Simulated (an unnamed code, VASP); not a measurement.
# One calculation of Si, two programs

```xyz
2
Lattice="0.0000 2.7351 2.7351 2.7351 0.0000 2.7351 2.7351 2.7351 0.0000" Properties=species:S:1:pos:R:3 pbc="T T T"
Si    0.0000    0.0000    0.0000
Si    1.3676    1.3676    1.3676
```

Alike in both runs: functional PBE; k mesh 10 × 10 × 10; occupations gaussian, width 0.02 eV; no spin polarisation.

The unnamed code relaxed the structure, and its values are those at the end. VASP's run is a single point on that final structure, the one shown.

|  | VASP | unnamed code |
| --- | --- | --- |
| version | VASP 6.6.1 | unnamed code |
| potentials or method | VASP PAW PBE potentials, release 64 (Si) | scalar-relativistic, plane waves, PAW |
| plane-wave cutoff (eV) | 520 | 420 |
| valence electrons in the cell | 8 | 8 |

The unnamed code gave:

```
gap on the k mesh at the Fermi level (eV) : 0.62
least direct gap on the mesh (eV)         : 2.55
pressure (GPa)                            : 0.0
```

Problem. Estimate VASP's values.

Solution. gap on the k mesh at the Fermi level (eV): 0.62; least direct gap on the mesh (eV): 2.56; pressure (GPa): -0.1.

A k mesh can miss the band edges. PBE gaps usually lie below the measured ones, often by a third to a half.

Time and hardware:

|  | unnamed code | VASP |
| --- | --- | --- |
| wall time | 2.7 s | not given |
| run on | 2 threads | 1 core |
| processor | Intel Xeon 6975P-C (Granite Rapids) | Intel Xeon Platinum 8488C (Sapphire Rapids) |
| launch command | `dft run input.yaml --threads 2 --pin off --max-ram 5120MiB --backend cpu --events-out ev --progress --plain --runs-dir out` | `mpirun -np 1 vasp_std > vasp.out` |

Each time is that of a single run on a shared host, so it is rough. The unnamed code's time covers its whole relaxation, of 6 steps. The unnamed code was a development build. These times show the scale of the cost.
